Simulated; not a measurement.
# Energy ranking of Al3N structures

Method: DFT PBE, scalar-relativistic, plane waves, PAW. All cells share a 420 eV cutoff and Γ-centred k meshes spaced at most about 0.3 Å⁻¹ (about 0.25 or finer for metals, 2π included). No spin polarisation.

The zero of energy is the elements' standard structures at the same level (N₂ as a molecule); no fitted shifts are applied.

These are static total energies at zero pressure. The comparison covers the computed candidates alone.

Invented guesses were relaxed alike, and ends that match in structure were merged. ΔE counts from the first row. Coordination counts Al atoms around N (those within 1.25 times the shortest such distance or 1.15 times the sum of covalent radii; a plus sign parts nearer from farther groups; the shortest distance is added where it is long for a bond; a slash parts the counts of unlike sites). The ends were matched against large subsets of the Crystallography Open Database and the Materials Project, so a missing match doesn't prove that a structure is unreported.

| # | reached from | type and space group | atoms | Å³/atom | coordination | ΔE (meV/atom) | gap on mesh (eV) | in databases |
| --- | --- | --- | --- | --- | --- | --- | --- | --- |
| 1 | a relaxed cell, shaken at random and relaxed again | P1 (No. 1) | 8 | 15.0 | N 4/5 | 0 | 0.00 | no match |
| 2 | random cell with space group Aem2 | Aem2 (No. 39) | 8 | 14.8 | N 4 | 46 | 0.00 | no match |
| 3 | RuBr3 type (P6_3/mcm) | P6_3/mcm (No. 193) | 8 | 13.4 | N 6 | 113 | 0.00 | no match |
| 4 | Nb3Au type (Cmmm) | Cmmm (No. 65) | 4 | 14.6 | N 4 | 143 | 0.00 | no match |
| 5 | anti-ReO3 type (Pm-3m) | anti-ReO3, Pm-3m (No. 221) | 4 | 16.1 | N 6 | 688 | 0.00 | no match |
| 6 | Li3N type (P6/mmm) | P6/mmm (No. 191) | 4 | 17.2 | N 2 | 752 | 0.00 | no match |
| 7 | A15 type (Pm-3n) | A15, Pm-3n (No. 223) | 8 | 13.8 | N 12 from 2.7 Å | 1085 | 0.00 | no match |
| 8 | anti-BiF3 (D0_3) type (Fm-3m) | BiF3 (D0_3), Fm-3m (No. 225) | 4 | 14.5 | N 8+6 from 2.7 Å | 1227 | 0.00 | no match |

The lowest: Space group P1 (No. 1), triclinic, a = 4.862 Å, b = 5.341 Å, c = 5.356 Å, α = 60.9°, β = 81.8°, γ = 83.7°. Al on its first site has 1 N at 1.99 Å and 8 Al at 2.76–2.94 Å; around Al on its second site lie 1 N at 1.90 Å, 1 N at 2.05 Å and 9 Al at 2.76–3.05 Å; Al on its third site has 2 N at 1.89–1.95 Å and 4 Al at 2.61–2.82 Å; around Al on its fourth site lie 7 Al at 2.67–2.87 Å and 2 Al at 3.05–3.20 Å; around N on its first site lie 5 Al at 1.95–2.05 Å; 3 more sites not described. Its energy over the elements is −0.28 eV/atom. It lies below the elements, which doesn't yet make it stable against other compounds or structures. An observed structure of this formula, if there is one, may be missing.

```cif
data_structure
_symmetry_space_group_name_H-M 'P1'
_symmetry_Int_Tables_number 1
_cell_length_a 4.8620
_cell_length_b 5.3407
_cell_length_c 5.3559
_cell_angle_alpha 60.902
_cell_angle_beta 81.798
_cell_angle_gamma 83.747
_cell_volume 120.15
loop_
_atom_site_label
_atom_site_type_symbol
_atom_site_symmetry_multiplicity
_atom_site_Wyckoff_symbol
_atom_site_fract_x
_atom_site_fract_y
_atom_site_fract_z
_atom_site_occupancy
Al1 Al 1 a 0.22618 0.73893 0.92328 1
Al2 Al 1 a 0.75514 0.43756 0.00445 1
Al3 Al 1 a 0.58047 0.85216 0.22706 1
Al4 Al 1 a 0.33440 0.29815 0.78387 1
Al5 Al 1 a 0.05902 0.77511 0.43538 1
Al6 Al 1 a 0.86156 0.22324 0.56641 1
N1 N 1 a 0.90795 0.60564 0.22723 1
N2 N 1 a 0.77528 0.06919 0.33233 1
```

The second: Space group Aem2 (No. 39), orthorhombic, a = 5.077 Å, b = 9.045 Å, c = 5.158 Å. Around Al on a site of symmetry 1 lie 1 N at 1.87 Å and 1 Al at 2.64 Å; Al on a site of symmetry m has 2 N at 1.92 Å; N has 4 Al at 1.87–1.92 Å. Counting Al atoms around N, the first has N 4/5 and the second has N 4. Cells relaxed within their symmetry can be saddle points.

```
CELL_PARAMETERS angstrom
5.07719 0.00000 0.00000
0.00000 4.52237 2.57921
0.00000 -4.52237 2.57921
ATOMIC_POSITIONS crystal
Al 0.76616 0.87087 0.99721
Al 0.76616 0.49721 0.37087
Al 0.23384 0.37087 0.49721
Al 0.23384 0.99721 0.87087
Al 0.29363 0.71289 0.21289
Al 0.70637 0.21289 0.71289
N 0.64702 0.58038 0.08038
N 0.35298 0.08038 0.58038
```

Some candidate types were left out of the draw beforehand, so a known form may be missing.
